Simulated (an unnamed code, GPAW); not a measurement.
# Geometry or basis: what sets the conductance of ethane-1,2-dithiol between two Ag chains

Wanted: T(E) of ethane-1,2-dithiol between two Ag chains at a relaxed geometry in two programs, beside the unrelaxed structure.

Method: unnamed-code plane waves; relaxation of the junction with the lead ends held, in the first sound run; inputs show where later runs differ, in GPAW 26.7.0 and the unnamed code.

## (1) The starting structure

The cell holds 22 atoms: 14 Ag, 2 S, 4 H and 2 C. Cell: a = 9.328 Å, b = 9.000 Å, c = 41.852 Å, α = 90.0°, β = 90.0°, γ = 90.0°. Regions: left lead, 7 atoms (7 Ag); channel, 8 atoms (2 S, 4 H and 2 C); right lead, 7 atoms (7 Ag). Vacuum lies along a and b. The structure is stacked along c, and the current runs across the ab planes.

## (2) Relaxing the atoms

Transmission follows bond lengths closely, so the atoms between the held lead ends are relaxed first, from a slightly shaken start that lets symmetry break.

Contents of input.yaml:

```yaml
crystal:
  lattice:
    - [9.3275428117, 0.0, 0.0]
    - [0.0, 9.0, 0.0]
    - [0.0, 0.0, 41.8517170621]
  atoms:
    - { symbol: Ag, position: [0.5, 0.5, 0.0317788634] }
    - { symbol: Ag, position: [0.5, 0.5, 0.0953365902] }
    - { symbol: Ag, position: [0.5, 0.5, 0.1588943171] }
    - { symbol: Ag, position: [0.5, 0.5, 0.2224520439] }
    - { symbol: Ag, position: [0.5, 0.5, 0.2860097707] }
    - { symbol: Ag, position: [0.4955048662, 0.495986635, 0.3486340096] }
    - { symbol: Ag, position: [0.4979972688, 0.5048242671, 0.4119773762] }
    - { symbol: S, position: [0.3761097902, 0.4124579027, 0.4598757596] }
    - { symbol: H, position: [0.6493148965, 0.5141598604, 0.4864351239] }
    - { symbol: H, position: [0.4152518316, 0.637052944, 0.4905628547] }
    - { symbol: C, position: [0.4213631817, 0.5134173074, 0.4939366134] }
    - { symbol: C, position: [0.5734776441, 0.4824562233, 0.5049689538] }
    - { symbol: H, position: [0.5874572724, 0.3686391112, 0.5105058038] }
    - { symbol: H, position: [0.3463649578, 0.4848616435, 0.5158839278] }
    - { symbol: S, position: [0.6274705159, 0.5887565485, 0.5391855401] }
    - { symbol: Ag, position: [0.50591096, 0.4980721637, 0.5877268583] }
    - { symbol: Ag, position: [0.5045776489, 0.4922519955, 0.6514009035] }
    - { symbol: Ag, position: [0.5, 0.5, 0.7139902293] }
    - { symbol: Ag, position: [0.5, 0.5, 0.7775479561] }
    - { symbol: Ag, position: [0.5, 0.5, 0.8411056829] }
    - { symbol: Ag, position: [0.5, 0.5, 0.9046634098] }
    - { symbol: Ag, position: [0.5, 0.5, 0.9682211366] }
kpoints:
  mp_grid: { grid: [1, 1, 2] }
hamiltonian:
  xc: pbe
scf:
  occupations: { method: fermi_dirac, width: 0.1 }
relax:
  f_tol: 0.03
  max_steps: 80
  constraints: [{ sites: [0, 1, 2, 3, 4, 17, 18, 19, 20, 21] }]
```

On the command line:

```
$ dft run input.yaml --threads 4 --pin off --max-ram 8192MiB --backend cpu --events-out ev --progress --plain --runs-dir out
```

Numbers of over 12 decimals in the logs are rounded to 6 here.

The program printed:

```text
Engine: dft, aarch64-unknown-linux-gnu
Pseudopotentials: kind: paw
Pseudopotential: Ag, paw, valence charge 19, recommended cutoff 420 eV (normal), Ag.paw
Pseudopotential: S, paw, valence charge 6, recommended cutoff 420 eV (normal), S.paw
Pseudopotential: H, paw, valence charge 1, recommended cutoff 420 eV (normal), H.paw
Pseudopotential: C, paw, valence charge 4, recommended cutoff 420 eV (normal), C.paw
Functional definition: PBE
  parameter kappa = 0.804
  parameter beta = 0.066725
  exchange = pbe_x(kappa = kappa, mu = beta*pi^2/3)
  correlation = pbe_c(beta = beta)
Crystal: 22 atoms, lattice volume = 3513.363 Å³
Basis set: ecut = 420 eV, 68671 PW (Γ), exchange–correlation on 128×128×576 points (8 copies of the dense FFT grid, shifted against one another)
Bands: 174, of which v1, the nominal top of the filled ones, is band 145 counted from 1 (144 counted from 0)
Symmetry: 1 space group operations
Space group: P1 (ITA 1), of the structure as read, at distance tolerance 1.5e-4 Å
k-points: 2
Non-local potential: Ag, projectors of the file, l = 0: 3, l = 1: 2, l = 2: 2, l = 3: 1
Non-local potential: S, projectors of the file, l = 0: 2, l = 1: 2, l = 2: 2
Non-local potential: H, projectors of the file, l = 0: 2, l = 1: 1
Non-local potential: C, projectors of the file, l = 0: 2, l = 1: 2, l = 2: 1
PAW form: soft (Blöchl's): semilocal exchange-correlation on the pseudo side does not see the compensation charge
PAW one-centre angular grid: Ag, 590 points (default); XC on 64 Gauss nodes
PAW one-centre angular grid: S, 110 points (default); XC on 64 Gauss nodes
PAW one-centre angular grid: H, 110 points (default); XC on 64 Gauss nodes
PAW one-centre angular grid: C, 110 points (default); XC on 64 Gauss nodes
Initial density: superposition of atomic densities (neutral atoms: chi_scale 0, normalization atom), corrected by the library's trained network
Initial wavefunctions: pseudopotential atomic-orbital guess
Functional: x = pbe(κ = 0.804, μ = 0.219515), c = pbe(β = 0.066725)
SCF iter   1: F=—  HF=-108618.173424 eV  |F-HF|=—  |Δ(HF+E_count)|=         —  Δρ=1.65e-3  dr2=8.18e-1  ethr=1.77e-3  ⟨swp⟩=8.0  Hψ=1524  notcnv=0  defer=6
preconditioner: auto → LDOS  [insulator: Δε(μ)=0.291 eV  Ē_g=6.741 eV  σ=0.100 eV  W_gap=0.61  n_scr=362 (ndim 8)  ℏωp=8.4 eV  f_vac=0.782  D(μ)=8.27/eV (n_scr^D=8)  ε∞_Penn≈2.5  β→1.0]
SCF iter   2: F=—  HF=-108618.175275 eV  |F-HF|=—  |Δ(HF+E_count)|=   1.85e-3  Δρ=1.67e-3  dr2=1.02e-1  ethr=2.82e-4  ⟨swp⟩=2.0  Hψ=604  notcnv=0  defer=32
SCF iter   3: F=—  HF=-108618.160963 eV  |F-HF|=—  |Δ(HF+E_count)|=   1.43e-2  Δρ=1.09e-3  dr2=4.23e-2  ethr=3.52e-5  ⟨swp⟩=2.0  Hψ=604  notcnv=0  defer=32
SCF iter   4: F=—  HF=-108618.149720 eV  |F-HF|=—  |Δ(HF+E_count)|=   1.12e-2  Δρ=2.48e-4  dr2=2.78e-3  ethr=1.46e-5  ⟨swp⟩=2.0  Hψ=496  notcnv=0  defer=32
SCF iter   5: F=—  HF=-108618.150448 eV  |F-HF|=—  |Δ(HF+E_count)|=   7.28e-4  Δρ=1.47e-4  dr2=1.55e-3  ethr=9.57e-7  ⟨swp⟩=2.0  Hψ=578  notcnv=0  defer=32
SCF iter   6: F=—  HF=-108618.150295 eV  |F-HF|=—  |Δ(HF+E_count)|=   1.53e-4  Δρ=9.30e-5  dr2=4.45e-4  ethr=5.34e-7  ⟨swp⟩=2.0  Hψ=492  notcnv=0  defer=32
SCF iter   7: F=—  HF=-108618.150199 eV  |F-HF|=—  |Δ(HF+E_count)|=   9.61e-5  Δρ=3.08e-5  dr2=5.31e-5  ethr=1.53e-7  ⟨swp⟩=2.0  Hψ=494  notcnv=0  defer=32
SCF iter   8: F=-108618.150194 eV  HF=-108618.150198 eV  |F-HF|=4.22e-6  |Δ(HF+E_count)|=   2.84e-7  Δρ=1.21e-5  dr2=8.62e-6  ethr=7.76e-9  ⟨swp⟩=5.0  Hψ=1281  notcnv=0
SCF 1 converged in 8 iterations: F = -108618.150194 eV  dr2 = 8.62e-6
  greatest PAW one-centre occupation: 1.000 electrons in one spin orbital (limit 2), on the Ag atom at site 5 (counted from 0), in its partial waves of l = 0
relax step   1: F+E_penalty+E_count = -108618.15019405 eV  Δ(F+E_penalty+E_count) = +0.000e0 eV  max|allowed force component| = 2.231e0 eV/Å  Δτ_max = 0.0000 Å  (8 SCF iters, dr2 threshold 2.25e-5 eV, accepted)
Initial density: handed on by an earlier stage of this run
Initial wavefunctions: those handed on with the density
iter 1 solved again at ethr=1.01e-4 eV; its pass at ethr=3.10e-3 eV (dr2=2.94e-1 eV) is discarded
SCF iter   1: F=—  HF=-108618.469594 eV  |F-HF|=—  |Δ(HF+E_count)|=         —  Δρ=2.83e-3  dr2=1.84e-1  ethr=1.01e-4  ⟨swp⟩=2.0  Hψ=1143  notcnv=0  defer=29
preconditioner: auto → LDOS  [insulator: Δε(μ)=0.229 eV  Ē_g=6.648 eV  σ=0.100 eV  W_gap=0.50  n_scr=362 (ndim 8)  ℏωp=8.4 eV  f_vac=0.782  D(μ)=9.57/eV (n_scr^D=16)  ε∞_Penn≈2.6  β→1.0]
SCF iter   2: F=—  HF=-108618.447813 eV  |F-HF|=—  |Δ(HF+E_count)|=   2.18e-2  Δρ=9.37e-4  dr2=4.56e-2  ethr=6.34e-5  ⟨swp⟩=3.0  Hψ=505  notcnv=0  defer=29
SCF iter   3: F=—  HF=-108618.445784 eV  |F-HF|=—  |Δ(HF+E_count)|=   2.03e-3  Δρ=4.09e-4  dr2=9.75e-3  ethr=1.57e-5  ⟨swp⟩=3.0  Hψ=532  notcnv=0  defer=29
SCF iter   4: F=—  HF=-108618.443989 eV  |F-HF|=—  |Δ(HF+E_count)|=   1.80e-3  Δρ=1.63e-4  dr2=1.70e-3  ethr=3.36e-6  ⟨swp⟩=2.0  Hψ=526  notcnv=0  defer=29
SCF iter   5: F=—  HF=-108618.443762 eV  |F-HF|=—  |Δ(HF+E_count)|=   2.27e-4  Δρ=6.19e-5  dr2=2.63e-4  ethr=5.85e-7  ⟨swp⟩=2.0  Hψ=546  notcnv=0  defer=29
SCF iter   6: F=-108618.443720 eV  HF=-108618.443768 eV  |F-HF|=4.80e-5  |Δ(HF+E_count)|=   6.42e-6  Δρ=3.38e-5  dr2=7.31e-5  ethr=3.45e-8  ⟨swp⟩=3.0  Hψ=1278  notcnv=0
SCF 2 converged in 6 iterations: F = -108618.443720 eV  dr2 = 7.31e-5
  greatest PAW one-centre occupation: 1.000 electrons in one spin orbital (limit 2), on the Ag atom at site 15 (counted from 0), in its partial waves of l = 0
relax step   2: F+E_penalty+E_count = -108618.44372026 eV  Δ(F+E_penalty+E_count) = -2.935e-1 eV  max|allowed force component| = 1.388e0 eV/Å  Δτ_max = 0.1585 Å  (6 SCF iters, dr2 threshold 1.00e-4 eV, accepted)
SCF iter   1: F=—  HF=-108618.546895 eV  |F-HF|=—  |Δ(HF+E_count)|=         —  Δρ=1.72e-3  dr2=8.46e-2  ethr=3.87e-4  ⟨swp⟩=4.0  Hψ=930  notcnv=0  defer=29
preconditioner: auto → LDOS  [insulator: Δε(μ)=0.255 eV  Ē_g=6.658 eV  σ=0.100 eV  W_gap=0.55  n_scr=362 (ndim 8)  ℏωp=8.4 eV  f_vac=0.782  D(μ)=8.92/eV (n_scr^D=10)  ε∞_Penn≈2.6  β→1.0]
SCF iter   2: F=—  HF=-108618.543136 eV  |F-HF|=—  |Δ(HF+E_count)|=   3.76e-3  Δρ=9.07e-4  dr2=4.40e-2  ethr=2.92e-5  ⟨swp⟩=2.0  Hψ=666  notcnv=0  defer=29
SCF iter   3: F=—  HF=-108618.532596 eV  |F-HF|=—  |Δ(HF+E_count)|=   1.05e-2  Δρ=2.61e-4  dr2=3.48e-3  ethr=1.52e-5  ⟨swp⟩=2.0  Hψ=507  notcnv=0  defer=29
SCF iter   4: F=—  HF=-108618.532075 eV  |F-HF|=—  |Δ(HF+E_count)|=   5.21e-4  Δρ=1.15e-4  dr2=7.99e-4  ethr=1.20e-6  ⟨swp⟩=2.0  Hψ=559  notcnv=0  defer=29
[...]
relax step   6: F+E_penalty+E_count = -108618.65227069 eV  Δ(F+E_penalty+E_count) = -3.077e-2 eV  max|allowed force component| = 6.574e-2 eV/Å  Δτ_max = 0.1999 Å  (9 SCF iters, accepted)
relax step   7: F+E_penalty+E_count = -108618.66676307 eV  Δ(F+E_penalty+E_count) = -1.449e-2 eV  max|allowed force component| = 2.073e-1 eV/Å  Δτ_max = 0.1961 Å  (9 SCF iters, accepted)
relax step   8: F+E_penalty+E_count = -108618.68850719 eV  Δ(F+E_penalty+E_count) = -2.174e-2 eV  max|allowed force component| = 1.194e-1 eV/Å  Δτ_max = 0.0707 Å  (5 SCF iters, dr2 threshold 3.59e-5 eV, accepted)
relax step   9: F+E_penalty+E_count = -108618.71929903 eV  Δ(F+E_penalty+E_count) = -3.079e-2 eV  max|allowed force component| = 4.011e-2 eV/Å  Δτ_max = 0.1977 Å  (7 SCF iters, dr2 threshold 4.74e-6 eV, accepted)
relax step  10: F+E_penalty+E_count = -108618.73502299 eV  Δ(F+E_penalty+E_count) = -1.572e-2 eV  max|allowed force component| = 1.827e-1 eV/Å  Δτ_max = 0.1950 Å  (10 SCF iters, accepted)
relax step  11: F+E_penalty+E_count = -108618.74417776 eV  Δ(F+E_penalty+E_count) = -9.155e-3 eV  max|allowed force component| = 3.423e-1 eV/Å  Δτ_max = 0.1858 Å  (8 SCF iters, dr2 threshold 3.77e-6 eV, accepted)
relax step  12: F+E_penalty+E_count = -108618.76852218 eV  Δ(F+E_penalty+E_count) = -2.434e-2 eV  max|allowed force component| = 3.377e-1 eV/Å  Δτ_max = 0.1278 Å  (6 SCF iters, dr2 threshold 1.00e-4 eV, accepted)
relax step  13: F+E_penalty+E_count = -108618.79487956 eV  Δ(F+E_penalty+E_count) = -2.636e-2 eV  max|allowed force component| = 3.528e-1 eV/Å  Δτ_max = 0.1905 Å  (6 SCF iters, dr2 threshold 1.00e-4 eV, accepted)
relax step  14: F+E_penalty+E_count = -108618.82089388 eV  Δ(F+E_penalty+E_count) = -2.601e-2 eV  max|allowed force component| = 2.998e-1 eV/Å  Δτ_max = 0.1948 Å  (6 SCF iters, dr2 threshold 1.00e-4 eV, accepted)
relax step  15: F+E_penalty+E_count = -108618.82474075 eV  Δ(F+E_penalty+E_count) = -3.847e-3 eV  max|allowed force component| = 2.738e-1 eV/Å  Δτ_max = 0.1840 Å  (6 SCF iters, dr2 threshold 6.49e-5 eV, accepted)
relax step  16: F+E_penalty+E_count = -108618.84492129 eV  Δ(F+E_penalty+E_count) = -2.018e-2 eV  max|allowed force component| = 5.547e-2 eV/Å  Δτ_max = 0.1127 Å  (6 SCF iters, dr2 threshold 5.41e-5 eV, accepted)
relax step  17: F+E_penalty+E_count = -108618.84648899 eV  Δ(F+E_penalty+E_count) = -1.568e-3 eV  max|allowed force component| = 1.908e-2 eV/Å  Δτ_max = 0.0459 Å  (8 SCF iters, accepted)
relax step  18: F+E_penalty+E_count = -108618.84714419 eV  Δ(F+E_penalty+E_count) = -6.552e-4 eV  max|allowed force component| = 6.912e-2 eV/Å  Δτ_max = 0.0833 Å  (9 SCF iters, accepted)
SCF iter   1: F=—  HF=-108618.847004 eV  |F-HF|=—  |Δ(HF+E_count)|=         —  Δρ=2.97e-4  dr2=1.86e-3  ethr=5.91e-6  ⟨swp⟩=3.5  Hψ=671  notcnv=0  defer=32
preconditioner: auto → LDOS  [metal: Δε(μ)=0.202 eV  Ē_g=6.647 eV  σ=0.100 eV  W_gap=0.46  n_scr=362 (ndim 8)  ℏωp=8.4 eV  f_vac=0.782  D(μ)=9.11/eV (n_scr^D=10)  β→1.0]
SCF iter   2: F=—  HF=-108618.846750 eV  |F-HF|=—  |Δ(HF+E_count)|=   2.53e-4  Δρ=1.16e-4  dr2=7.22e-4  ethr=6.41e-7  ⟨swp⟩=3.0  Hψ=732  notcnv=0  defer=32
SCF iter   3: F=—  HF=-108618.846555 eV  |F-HF|=—  |Δ(HF+E_count)|=   1.95e-4  Δρ=3.64e-5  dr2=6.98e-5  ethr=2.49e-7  ⟨swp⟩=2.0  Hψ=578  notcnv=0  defer=32
SCF iter   4: F=—  HF=-108618.847550 eV  |F-HF|=—  |Δ(HF+E_count)|=   9.94e-4  Δρ=9.44e-6  dr2=3.86e-6  ethr=2.41e-8  ⟨swp⟩=2.0  Hψ=578  notcnv=0  defer=32
SCF iter   5: F=—  HF=-108618.847551 eV  |F-HF|=—  |Δ(HF+E_count)|=   7.38e-7  Δρ=5.78e-6  dr2=1.80e-6  ethr=1.33e-9  ⟨swp⟩=2.0  Hψ=603  notcnv=0  defer=32
SCF iter   6: F=—  HF=-108618.847551 eV  |F-HF|=—  |Δ(HF+E_count)|=   3.53e-8  Δρ=1.60e-6  dr2=1.96e-7  ethr=6.20e-10  ⟨swp⟩=2.0  Hψ=477  notcnv=0  defer=32
SCF iter   7: F=-108618.847551 eV  HF=-108618.847551 eV  |F-HF|=1.44e-8  |Δ(HF+E_count)|=   5.93e-8  Δρ=9.21e-7  dr2=4.60e-8  ethr=3.45e-11  ⟨swp⟩=4.0  Hψ=1113  notcnv=0
SCF 19 converged in 7 iterations: F = -108618.847551 eV  dr2 = 4.60e-8
relax step  19: F+E_penalty+E_count = -108618.84755056 eV  Δ(F+E_penalty+E_count) = -4.064e-4 eV  max|allowed force component| = 2.797e-2 eV/Å  Δτ_max = 0.0159 Å  (7 SCF iters, accepted)
SCF converged after 7 iterations
Free energy (F): -108618.847551 eV
Harris-Foulkes:  -108618.847551 eV  (|F-HF|=1.44e-8)
Internal energy: -108618.546447 eV  (E = F + TS)
E sigma→0 (E₀):  -108618.696999 eV
Entropy (-TS):   -0.301103 eV (-13.687 meV/atom)
Fermi energy:    -3.401883 eV
--- Per-component energies (eV) ---
  E_band       = -8611.498650
  E_kinetic    = 7842.699641
  E_local      = -100228.093220  (includes V_loc(G=0)·N_el)
  E_nonlocal   = 1261.870274
  E_hartree    = 45970.402585
  E_xc         = -2883.508995
  E_vxc        = -3583.373773  (∫ρ·V_xc dr)
  E_paw        = -56062.148615  (= ΣΔE_a)
  E_vpaw       = -5845.396705  (= ΣTr[D̂ρ^β])
  E_aug_tail   = -0.001058  (compensation charges beyond the density's cutoff)
  E_ewald      = -4519.767059
  E_smearing   = -0.301103  (= −TS)
  E_closure    = -0.000000  (closes the sum)
  Σ components = -108618.847551   (vs F -108618.847551, Δ=0.00e0)
--- Forces (eV/Å), atoms counted from 1 ---
  atom   1  Ag    -0.00033813    -0.00008483     0.02037916
  atom   2  Ag     0.00088132     0.00019808    -0.02625309
  atom   3  Ag     0.00989241     0.00248186     0.04064565
  atom   4  Ag    -0.04006883    -0.00957246    -0.05410075
  atom   5  Ag     0.03259299     0.01014633     0.26717166
  atom   6  Ag     0.00748907    -0.00204922     0.00104567
  atom   7  Ag    -0.00837924     0.00541253     0.00031880
  atom   8  S      0.00424334    -0.01283382     0.00629218
  atom   9  H     -0.02775747     0.01057900    -0.01040058
  atom  10  H     -0.00654200    -0.01211477     0.00534530
  atom  11  C     -0.01543621     0.01751424     0.01051377
  atom  12  C      0.01507216    -0.01693223    -0.01131607
  atom  13  H      0.00605541     0.01221606    -0.00648012
  atom  14  H      0.02797039    -0.01003831     0.01027119
  atom  15  S     -0.00334027     0.01099903    -0.00523505
  atom  16  Ag     0.00811274    -0.00437150     0.00084090
  atom  17  Ag    -0.00767957     0.00191402    -0.00151445
  atom  18  Ag    -0.03246121    -0.01040121    -0.26685374
  atom  19  Ag     0.04016231     0.00952938     0.05414111
  atom  20  Ag    -0.00993470    -0.00246259    -0.04069015
  atom  21  Ag    -0.00088321    -0.00019709     0.02627626
  atom  22  Ag     0.00033992     0.00008405    -0.02038703
  max |Σ_I F_I| component: 1.66e-5 eV/Å
--- Relaxed structure (19 steps of the walk, 19 accepted, 0 SCFs on fresh bases) ---
  F+E_penalty+E_count = -108618.84755056 eV   max|allowed force component| = 2.797e-2 eV/Å
  atoms:
    - { symbol: Ag, position: [0.5, 0.5, 0.0317788634] }
    - { symbol: Ag, position: [0.5, 0.5, 0.0953365902] }
    - { symbol: Ag, position: [0.5, 0.5, 0.1588943171] }
    - { symbol: Ag, position: [0.5, 0.5, 0.222452] }
    - { symbol: Ag, position: [0.5, 0.5, 0.2860097707] }
    - { symbol: Ag, position: [0.383143, 0.468128, 0.343892] }
    - { symbol: Ag, position: [0.519563, 0.483456, 0.400871] }
    - { symbol: S, position: [0.554110, 0.398537, 0.453693] }
    - { symbol: H, position: [0.627183, 0.446152, 0.520714] }
    - { symbol: H, position: [0.545219, 0.638537, 0.480791] }
    - { symbol: C, position: [0.487950, 0.532550, 0.483298] }
    - { symbol: C, position: [0.512409, 0.466898, 0.516757] }
    - { symbol: H, position: [0.455137, 0.360920, 0.519275] }
    - { symbol: H, position: [0.373173, 0.553297, 0.479345] }
    - { symbol: S, position: [0.446227, 0.600987, 0.546345] }
    - { symbol: Ag, position: [0.480805, 0.516037, 0.599161] }
    - { symbol: Ag, position: [0.617183, 0.531718, 0.656142] }
    - { symbol: Ag, position: [0.5, 0.5, 0.7139902293] }
    - { symbol: Ag, position: [0.5, 0.5, 0.777548] }
    - { symbol: Ag, position: [0.5, 0.5, 0.8411056829] }
    - { symbol: Ag, position: [0.5, 0.5, 0.9046634098] }
    - { symbol: Ag, position: [0.5, 0.5, 0.9682211366] }
```

The job ended after 6.2 min (4 threads of Arm Neoverse V1, shared host; peak memory 5.2 GiB).

The steps of the relaxation:

| step | energy less that of the first step (eV) | largest force component (eV/Å) |
| --- | --- | --- |
| 1 | 0.0000 | 2.2306 |
| 2 | -0.2935 | 1.3877 |
| 3 | -0.3818 | 0.2293 |
| 4 | -0.4323 | 0.2142 |
| 5 | -0.4713 | 0.0719 |
| 6 | -0.5021 | 0.0657 |
| 7 | -0.5166 | 0.2073 |
| 8 | -0.5383 | 0.1194 |
| 9 | -0.5691 | 0.0401 |
| 10 | -0.5848 | 0.1827 |
| 11 | -0.5940 | 0.3423 |
| 12 | -0.6183 | 0.3377 |
| 13 | -0.6447 | 0.3528 |
| 14 | -0.6707 | 0.2998 |
| 15 | -0.6745 | 0.2738 |
| 16 | -0.6947 | 0.0555 |
| 17 | -0.6963 | 0.0191 |
| 18 | -0.6969 | 0.0691 |
| 19 | -0.6974 | 0.0280 |

The atoms that moved most (Å):

| atom | dx | dy | dz | length |
| --- | --- | --- | --- | --- |
| S15 | -1.691 | 0.110 | 0.300 | 1.720 |
| S8 | 1.660 | -0.125 | -0.259 | 1.685 |
| H14 | 0.250 | 0.616 | -1.529 | 1.667 |
| H9 | -0.206 | -0.612 | 1.435 | 1.573 |
| H13 | -1.234 | -0.069 | 0.367 | 1.290 |
| H10 | 1.212 | 0.013 | -0.409 | 1.279 |
| Ag17 | 1.050 | 0.355 | 0.198 | 1.126 |
| Ag6 | -1.048 | -0.251 | -0.198 | 1.096 |

This step gave:

```
free energy         : -108618.8476 eV
smearing term TS    : 0.3011 eV
symmetry operations : 1
```

The relaxation lowered the energy of the cell by 0.697 eV.

[end of part 1 of 4]

[Logs are printed without paths, hosts, clocks, repeated set-up lines and the standing remarks that a program may print on its own settings, such as how far it seeks lower states.]

[Hosts, paths, dates, database ids (printed as entryN), source tags and the programs' standing remarks are cut or masked in the printed files.]
